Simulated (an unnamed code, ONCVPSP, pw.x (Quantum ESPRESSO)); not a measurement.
## antimony: does the ONCV potential hold in the solid?

* Element: Sb (Z = 51)
* Generator: ONCVPSP 4.0.1.1 (patched build)
* Type: optimised norm-conserving Vanderbilt (ONCV)
* Functional: PBEsol
* Relativity: scalar-relativistic
* Frozen core: [Kr]
* Valence charge: 15
* Reference configuration: 4d10 5s2 5p2 (charge +1)
* Partial waves: 5s: rc 1.85 bohr, ncon 3, nbas 6, qcut 3.3 1/bohr, 1 projector; 5p: rc 2.45 bohr, ncon 4, nbas 8, qcut 3.7 1/bohr, 1 projector; 4d: rc 1.45 bohr, ncon 3, nbas 7, qcut 11.7 1/bohr, 2 projectors, debl 2.6 Ha
* Local potential: polynomial inside 1.45 bohr (lpopt 5, dvloc0 0 Ha)
* Core correction: none

Atomic tests: cutoffs needed: 44 Ha and 51 Ha (the cutoffs (Ha) at which the residual kinetic energy of the hardest occupied pseudo-wave falls to 1 and 0.1 mHa per electron); ghost test: ghosts flagged at negative energy: s at -85.3 eV; GHOST(+) flagged for p at 3.5 eV; a true bound ghost makes a file unfit for plane-wave use; largest excitation error: -17 meV (all-electron minus pseudo) for 4d10 5s2 5p0, out of 4 test configurations.

Crystal test: diamond Sb in pw.x 7.5, no spin, 8³ k-points, Fermi–Dirac smearing 0.01 Ry, cutoffs 120/480 Ry. The reference is all-electron LAPW (unnamed code) with the same functional, mesh and smearing; V0 and B0 come from Birch–Murnaghan fits to the pressures at five volumes. Errors are pseudo minus all-electron; Δ is the rms difference of the E(V) curves that follow from these fits, minima aligned, over ±6 % about the mean V0. Mesh and smearing are coarse, so the numbers serve the comparison and aren't converged zero-temperature values; the lattice is a test structure that the element need not adopt.

| V (Å³/atom) | P all-electron (GPa) | P pseudo (GPa) |
| --- | --- | --- |
| 38.577 | 2.05 | -5.71 |
| 39.592 | 0.99 | -5.75 |
| 40.607 | 0.06 | -5.78 |
| 41.622 | -0.77 | -5.77 |
| 42.637 | -1.50 | -5.74 |

All-electron: a0 = 6.878 Å (V0 = 40.67 Å³/atom), B0 = 34.9 GPa.

Pseudopotential: mean pressure error (GPa): -5.92. The pressure does not cross zero within the volumes sampled, so no fit is given. This is a poor potential for the solid. The generator flags a localised state at positive energy (p at 4 eV). The pseudo pressure rises with volume over part of the range, a mechanical instability. Note: ghosts flagged at negative energy: s at -85.3 eV; GHOST(+) flagged for p at 3.5 eV. A true bound ghost makes a file unfit for plane-wave use.

**Question.** At the middle volume, how do free energy and pressure move when the wave cutoff is lowered (ecutrho kept at four times it)?

**Answer.**

```tsv
cutoff (Ry)	shift of F (meV/atom)	shift of P (GPa)
54	+8546.4	-130.52
72	+1001.4	-25.10
96	+22.5	-1.07
```

The run at the middle volume (29 k-points, 12 iterations) took about 7.1 min on one core of a shared host (Neoverse-N1, 64 threads, 124 GiB, load 63).
